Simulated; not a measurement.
Computed with DFT PBE, scalar-relativistic, plane waves, PAW. All cells share a 420 eV cutoff and Γ-centred k meshes spaced about 0.3 Å⁻¹ or finer (0.25 for metals, 2π included). No spin polarisation.

Relaxed structures of Hf2ScO2, with energies over the first row. Coordination counts O atoms around Hf and Sc (those within 1.25 times the shortest such distance or 1.15 times the sum of covalent radii, 1.27 where that leaves under three).

| # | form | sites | V (Å³/atom) | coordination | ΔE (meV/atom) |
| --- | --- | --- | --- | --- | --- |
| 1 | P6_3/mmc | Hf 4f; Sc 2c; O 4e | 13.9 | Hf 3, Sc 6 | 0 |
| 2 | Immm | Hf 4i; Sc 2a; O 4j | 14.1 | Hf 4, Sc 4 | 185 |

A further structure, relaxed alike:

```cif
data_structure
_symmetry_space_group_name_H-M 'P-3m1'
_symmetry_Int_Tables_number 164
_cell_length_a 3.1720
_cell_length_b 3.1720
_cell_length_c 7.9444
_cell_angle_alpha 90.000
_cell_angle_beta 90.000
_cell_angle_gamma 120.000
_cell_volume 69.22
loop_
_atom_site_label
_atom_site_type_symbol
_atom_site_symmetry_multiplicity
_atom_site_Wyckoff_symbol
_atom_site_fract_x
_atom_site_fract_y
_atom_site_fract_z
_atom_site_occupancy
Hf1 Hf 2 d 0.66667 0.33333 0.34196 1
Sc1 Sc 1 a 0.00000 0.00000 0.00000 1
O1 O 2 d 0.66667 0.33333 0.84874 1
```

Question: Where does it fall in the ranking, and at what energy?

Answer: It falls between rows 1 and 2, 26 meV/atom above row 1, with space group P-3m1 (No. 164) and 13.8 Å³/atom. Counting O atoms around Hf and Sc, this cell and row 1 both have Hf 3, Sc 6. Hf is surrounded by 3 O at 2.38 Å, 9 Hf at 3.11–3.17 Å and 3 Sc at 3.28 Å; around Sc lie 6 O at 2.19 Å, 6 Sc at 3.17 Å and 6 Hf at 3.28 Å; O has 3 Sc at 2.19 Å and 3 Hf at 2.38 Å.

For metals, differences of a few meV/atom aren't resolved. These runs have no spin–orbit coupling, which can matter for Hf. In P-3m1, Immm an odd number of electrons in the primitive cell allows no gap without spin; a larger cell or a magnetic state could open one. Trial moments fell under 0.15 μB along the way in P6_3/mmc, P-3m1 and Immm; another start might hold them. Cells relaxed within their symmetry can be saddle points.

Wall time of the runs, where recorded: PBE single point (3 runs, 5 to 10 atoms), 15 to 39 s each on one thread; PBE cell relaxation (3 runs, 5 to 10 atoms), 85 s to 8.2 min each on one thread; PBE phonon run, 11 min on 3 threads. They ran on AMD EPYC 7R43 (Zen 3). Launch command of the longest: `dft run input.yaml --threads 3 --pin off --max-ram 7680MiB --backend cpu --events-out ev --progress --plain --runs-dir out`. Each time covers all that its run computed. The hosts were shared, and the program was a development build.
